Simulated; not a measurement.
# MgSe: LAPW beside PAW

Aim: solve MgSe at one geometry with full-potential LAPW, PAW with frozen cores and datasets made for this crystal, and see where they agree. The cell is first relaxed from a guess with PAW; it needn't be the stable phase of this composition.

Method: DFT PBE, scalar-relativistic.

## (1) The structure to begin with

It takes space group F-43m (No. 216, cubic). The conventional cell has a = 6.052 Å, b = 6.052 Å, c = 6.052 Å, α = 90.00°, β = 90.00°, γ = 90.00°. Around Mg (site symmetry -43m) lie 4 Se at 2.62 Å. Se (site symmetry -43m) has 4 Mg at 2.62 Å as nearest neighbours.

As a file:

```
CELL_PARAMETERS angstrom
0.00000 3.02585 3.02585
3.02585 0.00000 3.02585
3.02585 3.02585 0.00000
ATOMIC_POSITIONS crystal
Mg 0.00000 0.00000 0.00000
Se 0.25000 0.25000 0.25000
```

Atoms are numbered in the order of the input: Mg1, Se2.

## (2) Relaxing the guess with PAW

Contents of input.yaml:

```yaml
crystal:
  lattice:
    - [0.0, 3.0258491742, 3.0258491742]
    - [3.0258491742, 0.0, 3.0258491742]
    - [3.0258491742, 3.0258491742, 0.0]
  atoms:
    - { symbol: Mg, position: [0.0, 0.0, 0.0] }
    - { symbol: Se, position: [0.25, 0.25, 0.25] }
kpoints:
  mp_grid: { grid: [10, 10, 10] }
scf:
  occupations: { method: fermi_dirac, width: 0.03 }
hamiltonian:
  xc: pbe
  pseudopotentials: { kind: paw }
output:
  forces: true
  stress: true
relax:
  f_tol: 0.005
  max_steps: 80
  cell: {}
```

Started as:

```console
> dft run input.yaml --threads 1 --pin off --max-ram 2048MiB --backend cpu --events-out ev --progress --plain --runs-dir out
```

Standard output, shortened:

```text
[...]
Pseudopotentials: kind: paw
Pseudopotential: Mg, paw, valence charge 10, recommended cutoff 420 eV (normal)
Pseudopotential: Se, paw, valence charge 16, recommended cutoff 420 eV (normal)
Functional definition: PBE
[...]
Crystal: 2 atoms, lattice volume = 55.408 Å³
Basis set: ecut = 420 eV, 1067 PW (Γ), exchange–correlation on 60×60×60 points (8 copies of the dense FFT grid, shifted against one another)
Bands: 17, of which v1, the nominal top of the filled ones, is band 13 counted from 1 (12 counted from 0)
Symmetry: 24 space group operations
Space group: F-43m (ITA 216), of the structure as read, at distance tolerance 3.8e-5 Å
k-points: 47 of 1000 (time reversal used)
[...]
SCF iter   1: F=—  HF=-7395.386989 eV  |F-HF|=—  |Δ(HF+E_count)|=         —  Δρ=5.89e-4  dr2=2.25e-4  ethr=1.77e-3  ⟨swp⟩=6.0  Hψ=3886  notcnv=0
[...]
relax step   1: F+E_penalty+E_count = -7395.38660055 eV  Δ(F+E_penalty+E_count) = +0.000e0 eV  max|allowed force component| = 9.830e-17 eV/Å  Δτ_max = 0.0000 Å  P = -1.194 GPa  Ω = 55.408 Å³  (6 SCF iters, dr2 threshold 1.00e-7 eV, accepted)
[...]
relax step   2: F+E_penalty+E_count = -7395.39251695 eV  Δ(F+E_penalty+E_count) = -5.916e-3 eV  max|allowed force component| = 5.927e-17 eV/Å  Δτ_max = 0.0000 Å  P = -0.015 GPa  Ω = 53.889 Å³  energy of the carried Pulay correction = +4.846e-5 eV  (5 SCF iters, dr2 threshold 2.00e-7 eV, accepted)
[...]
relax step   3: F+E_penalty+E_count = -7395.39246694 eV  Δ(F+E_penalty+E_count) = +5.001e-5 eV  max|allowed force component| = 7.286e-17 eV/Å  Δτ_max = 0.0000 Å  P = -0.015 GPa  Ω = 53.889 Å³  stress off target by 1.53e-2 GPa  SCF on the basis re-selected at this cell (its energy is not [...]
SCF converged after 5 iterations
Free energy (F): -7395.392467 eV
[...]
E sigma→0 (E₀):  -7395.392467 eV
Fermi energy:    5.245828 eV
[...]
--- Forces (eV/Å), atoms counted from 1 ---
  atom   1  Mg     0.00000000    -0.00000000    -0.00000000
  atom   2  Se     0.00000000     0.00000000     0.00000000
[...]
--- Stress (GPa, compression-positive) ---
       -0.015293      -0.000000       0.000000
       -0.000000      -0.015293       0.000000
       -0.000000       0.000000      -0.015293
  P = ⅓ Tr σ = -0.0153 GPa (-0.153 kbar)
--- Relaxed structure (2 steps of the walk, 2 accepted, 1 SCFs on fresh bases) ---
  F+E_penalty+E_count = -7395.39246694 eV   max|allowed force component| = 7.286e-17 eV/Å   (the final SCF, on the basis selected at the relaxed cell)
  cell:  # Å, volume = 53.8891 Å³
    - [4.585834829606032e-34, 2.9979446438454196, 2.9979446438454196]
    - [2.9979446438454196, 3.8724827450006484e-33, 2.9979446438454196]
    - [2.9979446438454196, 2.9979446438454196, 2.6495934571057068e-33]
  atoms:
    - { symbol: Mg, position: [-7.0014161871966815e-34, 7.0014161871966815e-34, 7.425744440966177e-34] }
    - { symbol: Se, position: [0.25, 0.25, 0.25] }
```

Run time: 8 s. Hardware: 1 thread of Arm Neoverse V2, shared host; peak memory 0.35 GiB.

The steps of the relaxation:

```
step  energy from step 1 (eV/cell)  largest force component (eV/Å)  pressure (GPa)  volume (Å³)
   1                        0.0000                          0.0000           -1.19        55.41
   2                       -0.0059                          0.0000           -0.02        53.89
   3                       -0.0059                          0.0000           -0.02        53.89
```

Step 1 is the start. Step 3 repeats the geometry before it on a plane-wave basis chosen anew for that cell, so its energy need not be comparable with the rows above.

Lengths and angles in the start's conventional setting:

|  | before | after | change |
| --- | --- | --- | --- |
| a (Å) | 6.052 | 5.996 | -0.9 % |
| b (Å) | 6.052 | 5.996 | -0.9 % |
| c (Å) | 6.052 | 5.996 | -0.9 % |
| volume (Å³/atom) | 27.70 | 26.94 | -2.7 % |
| shortest distance (Å) | 2.620 | 2.596 | -0.9 % |
| space group (0.01 Å) | F-43m | F-43m | same |

The run keeps the 24 symmetry operations of the start, so it could not have lowered the symmetry.

## (3) Full-potential LAPW

Contents of input.yaml:

```yaml
crystal:
  lattice:
    - [0.0, 2.9979446438, 2.9979446438]
    - [2.9979446438, 0.0, 2.9979446438]
    - [2.9979446438, 2.9979446438, 0.0]
  atoms:
    - { symbol: Mg, position: [0.0, 0.0, 0.0] }
    - { symbol: Se, position: [0.25, 0.25, 0.25] }
kpoints:
  mp_grid: { grid: [10, 10, 10] }
  band_path:
    path:
      - [0.0, 0.0, 0.0]
      - [-0.5, -0.5, 0.0]
      - [-0.375, -0.375, 0.25]
      - [-0.375, 0.0, 0.375]
      - [0.0, 0.0, 0.0]
      - [0.0, 0.0, 0.5]
      - [-0.5, -0.25, 0.25]
      - [-0.5, -0.5, 0.0]
    npoints: 14
scf:
  occupations: { method: fermi_dirac, width: 0.03 }
hamiltonian:
  xc: pbe
  pseudopotentials: { kind: all_electron, lapw: { basis_error: 0.001 } }
output:
  forces: true
  stress: true
  eigenvalues: true
  populations: true
  dos: { projected: true, de: 0.2, e_range: [-14, 8] }
```

Started as:

```console
> dft run input.yaml --threads 1 --pin off --max-ram 2048MiB --backend cpu --events-out ev --progress --plain --runs-dir out
```

Standard output, shortened:

```text
Mg: projections on atomic orbitals take those of the free atom 1s2 2s2 2p6 3s2, of charge +0.00 (hamiltonian.pseudopotentials.projection_atoms)
Se: projections on atomic orbitals take those of the free atom 1s2 2s2 2p6 3s2 3p6 3d10 4s2 4p4, of charge +0.00 (hamiltonian.pseudopotentials.projection_atoms)
LAPW: plane waves up to 7.592 Å⁻¹, error target 1.0e-3 eV per atom; small_component_spin mean_spin; Mg in spheres of 1.232 Å, 10 of its electrons in bands, Dirac shells []; Se in spheres of 1.364 Å, 24 of its electrons in bands, Dirac shells []
[...]
Pseudopotentials: kind: all_electron
Pseudopotential: Mg, LAPW, valence charge 10, Koelling and Harmon's equation, gaussian nucleus
Pseudopotential: Se, LAPW, valence charge 24, Koelling and Harmon's equation, gaussian nucleus
[... 1 set-up line as earlier in the session ...]
[...]
Crystal: 2 atoms, lattice volume = 53.889 Å³
[...]
SCF iter   7: F=-71579.560161 eV  HF=-71579.560161 eV  |F-HF|=1.11e-8  |Δ(HF+E_count)|=   3.47e-7  Δρ=3.28e-6  dr2=4.40e-9  ethr=4.22e-10  ⟨swp⟩=3.0  Hψ=3008  notcnv=0
[...]
NSCF: frozen V_eff on 99 k-points
SCF converged after 7 iterations
Free energy (F): -71579.560161 eV
[...]
E sigma→0 (E₀):  -71579.560161 eV
Fermi energy:    5.400335 eV
[...]
--- Forces (eV/Å), atoms counted from 1 ---
  atom   1  Mg     0.00000000     0.00000000     0.00000000
  atom   2  Se    -0.00000000     0.00000000     0.00000000
[...]
--- Stress (GPa, compression-positive) ---
       -0.008548       0.000000      -0.000000
        0.000000      -0.008548       0.000000
       -0.000000       0.000000      -0.008548
  P = ⅓ Tr σ = -0.0085 GPa (-0.085 kbar)
--- Band table (eV; the first three rows and the last of 47) ---
[... band rows left out ...]
[...]
--- Löwdin populations: 2 sites ---
  site symbol       q [e]
     0     Mg     10.6189
     1     Se     35.2462
  spilling = 0.002932 (of n_electrons = 46.000000)
```

It took 19 s on 1 thread of Arm Neoverse V2, shared host; peak memory 0.28 GiB.

Read from it: pressure -0.01 GPa; gap 2.54 eV, direct at Γ.

Levels at the path's labelled points, in eV from the valence-band top:

```tsv
point	band 14	band 15	band 16	band 17	band 18	band 19	band 20
Γ	-11.53	0.00	0.00	0.00	2.54	7.07	7.07
X	-10.83	-2.86	-1.07	-1.07	3.47	4.87	10.49
U	-10.84	-2.57	-1.86	-0.85	4.31	6.31	8.94
K	-10.84	-2.57	-1.86	-0.85	4.31	6.31	8.94
Γ	-11.53	0.00	0.00	0.00	2.54	7.07	7.07
L	-11.00	-3.11	-0.35	-0.35	4.15	6.91	6.91
W	-10.83	-2.42	-1.80	-1.34	5.19	6.99	7.45
X	-10.83	-2.86	-1.07	-1.07	3.47	4.87	10.49
```

States per cell in windows of 1 eV (zero at the valence-band top; grid of 0.20 eV, so sharp peaks spill over the borders):

```tsv
from	to	total	Se 4p	Mg 3s
-10	-9	0.00	0.00	0.00
-9	-8	0.00	0.00	0.00
-8	-7	0.00	0.00	0.00
-7	-6	0.00	0.00	0.00
-6	-5	0.00	0.00	0.00
-5	-4	0.00	0.00	0.00
-4	-3	0.03	0.02	0.00
-3	-2	1.72	1.31	0.36
-2	-1	1.67	1.54	0.07
-1	0	2.58	2.49	0.02
0	1	0.00	0.00	0.00
1	2	0.00	0.00	0.00
2	3	0.00	0.00	0.00
3	4	0.16	0.01	0.05
4	5	1.32	0.12	0.39
5	6	0.97	0.10	0.24
6	7	1.56	0.13	0.29
```

## (4) PAW with frozen cores

input.yaml: that of step 3 with these lines changed.

```diff
@@ -25,3 +25,3 @@
   xc: pbe
-  pseudopotentials: { kind: all_electron, lapw: { basis_error: 0.001 } }
+  pseudopotentials: { kind: paw }
 output:
@@ -30,3 +30,9 @@
   eigenvalues: true
+  efg: { contact_densities: true }
   populations: true
+  bader: true
   dos: { projected: true, de: 0.2, e_range: [-14, 8] }
+  write_density: true
+  write_potential: true
+  elf: true
+  volumetric_format: npy
```

Started as:

```console
> dft run input.yaml --threads 1 --pin off --max-ram 2048MiB --backend cpu --events-out ev --progress --plain --runs-dir out
```

Standard output, shortened:

```text
[...]
[... 4 set-up lines as earlier in the session ...]
[...]
Crystal: 2 atoms, lattice volume = 53.889 Å³
Basis set: ecut = 420 eV, 1067 PW (Γ), exchange–correlation on 60×60×60 points (8 copies of the dense FFT grid, shifted against one another)
Bands: 17, of which v1, the nominal top of the filled ones, is band 13 counted from 1 (12 counted from 0)
[... 2 set-up lines as earlier in the session ...]
k-points: 47 of 1000 (time reversal used)
[...]
SCF iter   1: F=—  HF=-7395.392653 eV  |F-HF|=—  |Δ(HF+E_count)|=         —  Δρ=5.89e-4  dr2=2.13e-4  ethr=1.77e-3  ⟨swp⟩=6.0  Hψ=3893  notcnv=0
[...]
--- PAW observables at the nuclei: V_zz in 10²¹ V/m², potentials from the cell's mean, atoms counted from 1 ---
  atom   1  Mg V_zz =    +0.000000   η = 0.0000   by run symmetry: forbidden
            electrostatic potential = -1098.765707 V   contact ρ = 7798.261333 e/Å³
  atom   2  Se V_zz =    -0.000000   η = 0.0000   by run symmetry: forbidden
            electrostatic potential = -4706.970494 V   contact ρ = 262868.063104 e/Å³
--- Band table (eV; the first three rows and the last of 47) ---
  k-point 0: bands = ["-70.4947", "-41.5750", "-41.5750", "-41.5750", "-41.5710", "-41.5710", "-37.2486", "-37.2486", "-37.2486", "-7.5911", "3.9373", "3.9373", "3.9373", "6.4792", "11.0063", "11.0063", "11.0063"]
[...]
--- Löwdin populations: 2 sites ---
  site symbol       q [e]
     0     Mg      8.6083
     1     Se     17.2671
  spilling = 0.004794 (of n_electrons = 26.000000)
--- Bader charges: 2 sites ---
  site symbol  charge [e]  shift [e]
     0     Mg      1.5965     0.0011
     1     Se     -1.5965     0.0011
  estimated error of the sums over rays = 2.2e-4 e
```

Run time: 19 s. Hardware: 1 thread of Arm Neoverse V2, shared host; peak memory 0.38 GiB.

In short: pressure -0.02 GPa; gap 2.54 eV, direct at Γ.

```tsv
atom	Bader charge (e)	basin volume (Å³)
Mg1	+1.60	7.46
Se2	-1.60	46.43
```

The fields are shown in the conventional cell of this run's space group, carried over from its grid by interpolation.

Density in a lattice plane of the grid's cell (edges 6.00 and 6.00 Å, at 0.000 of the third edge), which holds Mg.

Ten even steps from ' ' (0.01 e/Å³) to '@' (31.42 e/Å³):
```
++--                                          --
                                                
                                                
                                                
                                                
                                                
                                                
                                                
                      --++--                    
                    ..**@@**..                  
                      --++--                    
                                                
                                                
                                                
                                                
                                                
                                                
                                                
++--                                          --
@@**..                                      ..**
```
Columns run along the first of these edges and rows up along the second, over one cell in 24 and 20 even steps from the bottom left corner. Atoms in the plane (fractional): Mg at (0.00, 0.00), Mg at (0.50, 0.50).

ELF in the same plane.

Ten even steps from '0' (0.01) to '9' (0.65):
```
555102211000000011220155
541025542100000124552014
000378875310001357887300
013799987531013578999731
124789998742124789998742
013578999731013799987531
001357887300000378875310
000124552014541025542100
000011220155555102211000
000000110264246201100000
000011220155555102211000
000124552014541025542100
001357887300000378875310
013578999731013799987531
124789998742124789998742
013799987531013578999731
000378875310001357887300
541025542100000124552014
555102211000000011220155
246201100000000000110264
```
Columns run along the first of these edges and rows up along the second, over one cell in 24 and 20 even steps from the bottom left corner. Atoms in the plane (fractional): Mg at (0.00, 0.00), Mg at (0.50, 0.50).

Both are smooth fields of the valence electrons: close to the nuclei they are not physical.

The highest ELF values outside the cores: 0.86 on the Se–Mg line, 1.2 Å from Se.

## (5) Datasets made for this crystal

input.yaml: that of step 4 with these lines changed.

```diff
@@ -20,3 +20,3 @@
       - [-0.5, -0.5, 0.0]
-    npoints: 14
+    npoints: 8
 scf:
@@ -25,3 +25,3 @@
   xc: pbe
-  pseudopotentials: { kind: paw }
+  pseudopotentials: { kind: all_electron, datasets: crystal }
 output:
@@ -31,8 +31 @@
   efg: { contact_densities: true }
-  populations: true
-  bader: true
-  dos: { projected: true, de: 0.2, e_range: [-14, 8] }
-  write_density: true
-  write_potential: true
-  elf: true
-  volumetric_format: npy
```

Started as:

```console
> dft run input.yaml --threads 1 --pin off --max-ram 2048MiB --backend cpu --events-out ev --progress --plain --runs-dir out
```

Standard output, shortened:

```text
[...]
[... 1 set-up line as earlier in the session ...]
Pseudopotential: Mg, paw, valence charge 10, recommended cutoff 160 eV (normal), Koelling and Harmon's equation, gaussian nucleus
Pseudopotential: Se, paw, valence charge 16, recommended cutoff 160 eV (normal), Koelling and Harmon's equation, gaussian nucleus
[... 1 set-up line as earlier in the session ...]
[...]
Crystal: 2 atoms, lattice volume = 53.889 Å³
Basis set: ecut = 160 eV, 259 PW (Γ), exchange–correlation on 48×48×48 points (8 copies of the dense FFT grid, shifted against one another)
Bands: 8, of which v1, the nominal top of the filled ones, is band 4 counted from 1 (3 counted from 0)
[... 2 set-up lines as earlier in the session ...]
k-points: 47 of 1000 (time reversal used)
[...]
--- Forces (eV/Å), atoms counted from 1 ---
  atom   1  Mg     0.00000000    -0.00000000     0.00000000
  atom   2  Se    -0.00000000     0.00000000    -0.00000000
[...]
--- Stress (GPa, compression-positive) ---
       -0.012986       0.000000       0.000000
        0.000000      -0.012986       0.000000
       -0.000000       0.000000      -0.012986
  P = ⅓ Tr σ = -0.0130 GPa (-0.130 kbar)
  It holds what live shells' own plane waves past their cutoff add
--- PAW observables at the nuclei: V_zz in 10²¹ V/m², potentials from the cell's mean, atoms counted from 1 ---
  atom   1  Mg V_zz =    +0.000000   η = 0.0000   by run symmetry: forbidden
            electrostatic potential = -1098.751710 V   contact ρ = 7802.650584 e/Å³
  atom   2  Se V_zz =    -0.000000   η = 0.0000   by run symmetry: forbidden
            electrostatic potential = -4706.927780 V   contact ρ = 262938.547196 e/Å³
--- Band table (eV; the first three rows and the last of 47) ---
  k-point 0: bands = ["-7.4340", "4.0942", "4.0942", "4.0942", "6.6315", "11.1593"]
[...]
```

Wall time 9 s (1 thread of Arm Neoverse V2, shared host); peak memory 0.4 GiB.

In short: pressure -0.01 GPa; gap 2.54 eV, direct at Γ.

```tsv
atom	contact density (e/Å³)
Mg1	7802.651
Se2	262938.5
```

## (6) Comparison

Highest filled and lowest empty level at the labelled points (eV from each run's valence-band top):

```tsv
point	LAPW top	LAPW bottom	PAW top	PAW bottom	crystal datasets top	crystal datasets bottom
Γ	0.00	2.54	0.00	2.54	0.00	2.54
X	-1.07	3.47	-1.07	3.47	-1.07	3.47
U	-0.85	4.31	-0.85	4.31	-0.85	4.31
K	-0.85	4.31	-0.85	4.31	-0.85	4.31
Γ	0.00	2.54	0.00	2.54	0.00	2.54
L	-0.35	4.15	-0.35	4.15	-0.35	4.15
W	-1.34	5.19	-1.34	5.19	-1.34	5.19
X	-1.07	3.47	-1.07	3.47	-1.07	3.47
```

| method | pressure (GPa) | gap (eV) | SCF cycles, all passes |
| --- | --- | --- | --- |
| LAPW | -0.01 | 2.54 | 7 |
| PAW | -0.02 | 2.54 | 6 |
| crystal datasets | -0.01 | 2.54 | 7 |

## (7) What came out

```
           quantity                                              value
           pressure  LAPW -0.01, PAW -0.02, crystal datasets -0.01 GPa
         gap (LAPW)                               2.54 eV, direct at Γ
Bader charges (PAW)                             Mg1 +1.60, Se2 -1.60 e
  highest ELF (PAW)                               0.86, 1.20 Å from Se
```

What this shows: The pressure is within half a GPa of zero, so the volume is close to equilibrium at this level. The gap is 2.54 eV, direct at Γ. It is the Kohn-Sham gap of a semilocal functional, which mostly lies below the gap found in experiment. The top eV of the valence band is mostly Se 4p (99 % of the projected weight). The projection holds only the free atom's occupied shells (Mg 3s, Se 4s, Se 4p in this range). In pressure, PAW differs from LAPW by less than 0.01 GPa and less than 0.01 eV in the gap.
